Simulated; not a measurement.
These are results of DFT PBE, scalar-relativistic, plane waves, PAW, not measurements. Settings: cutoff 420 eV, Γ-centred meshes spaced at most about 0.3 Å⁻¹, and about 0.25 Å⁻¹ or finer for metals (2π included), Gaussian smearing. Spin is collinear in cells that carry moments; the others ran without spin or lost their moments.

Each guess is relaxed in cell and atoms at zero pressure, on a coarse mesh first where it starts far from rest and then on a converged one. The steps can't lower the symmetry of the start, but it can rise. Energies are static (0 K, no zero-point motion).

Two unrelaxed guesses for Li2ZrN3:

A.

```xyz
6
Lattice="4.4175 0.0000 0.0000 -2.2088 3.8257 0.0000 0.0000 0.0000 4.7710" Properties=species:S:1:pos:R:3 pbc="T T T"
Li    2.2088    1.2752    3.8223
Li    0.0000    2.5505    0.9487
Zr    0.0000    0.0000    2.3855
N     1.1044    1.9128    0.0000
N    -1.1044    1.9128    0.0000
N     2.2088    0.0000    0.0000
```

B.

```xyz
6
Lattice="4.0266 0.0000 0.0000 0.0000 4.0266 0.0000 0.0000 0.0000 4.2889" Properties=species:S:1:pos:R:3 pbc="T T T"
Li    0.0000    2.0133    0.0000
Li    2.0133    0.0000    0.0000
Zr    0.0000    0.0000    0.0000
N     0.0000    0.0000    1.5133
N     0.0000    0.0000    2.7756
N     2.0133    2.0133    2.1445
```

Question: Where do they end, and which end is lower?

Answer: A ends lower, by 0.77 eV/atom. A: P-3m1 at 13.4 Å³/atom → P6/mmm at 8.7 Å³/atom; B: P4/mmm at 11.6 Å³/atom → P4/mmm at 31.8 Å³/atom. Counting N atoms around Li and Zr (those within 1.25 times the shortest such distance or 1.15 times the sum of covalent radii, 1.27 where that leaves under three; a plus sign parts nearer from farther groups; the shortest distance is added where it exceeds 1.18 times the sum of covalent radii), the end of A has Li 6, Zr 12 and the end of B has Li 4+4+4 from 3.6 Å, Zr 2. The end of B holds N–N pairs (shortest 1.20 Å); in the end of A the shortest N–N distance is 2.26 Å. End of A. Conventional cell: a = 4.514 Å, c = 2.961 Å. Around Li lie 6 N at 1.97 Å, 3 Zr at 2.61 Å and 3 Li at 2.61 Å; around Zr lie 6 Li at 2.61 Å, 12 N at 2.70 Å and 2 Zr at 2.96 Å; around N lie 4 Li at 1.97 Å, 4 N at 2.26 Å and 4 Zr at 2.70 Å. End of B. Conventional cell: a = 6.006 Å, c = 5.292 Å. Around Li lie 2 Zr at 3.00 Å, 4 N at 3.63 Å and 4 N at 4.00 Å; Zr has 2 N at 2.05 Å and 4 Li at 3.00 Å; N on a site of symmetry 4mm is surrounded by 1 N at 1.20 Å, 1 Zr at 2.05 Å, 1 Zr at 3.25 Å, 4 Li at 3.63 Å, 1 N at 4.09 Å and 4 N at 4.29 Å; 1 more site not described.

Ends held by symmetry can be saddle points. Neither end is the lowest form computed: that has space group P4/mmm (No. 123) and lies 0.64 eV/atom below the better end. Even the lowest of the cells shown lies +0.50 eV/atom against the elements. Another magnetic order may lie lower. Some types were kept out of the candidates beforehand, so the set may lack a known form.
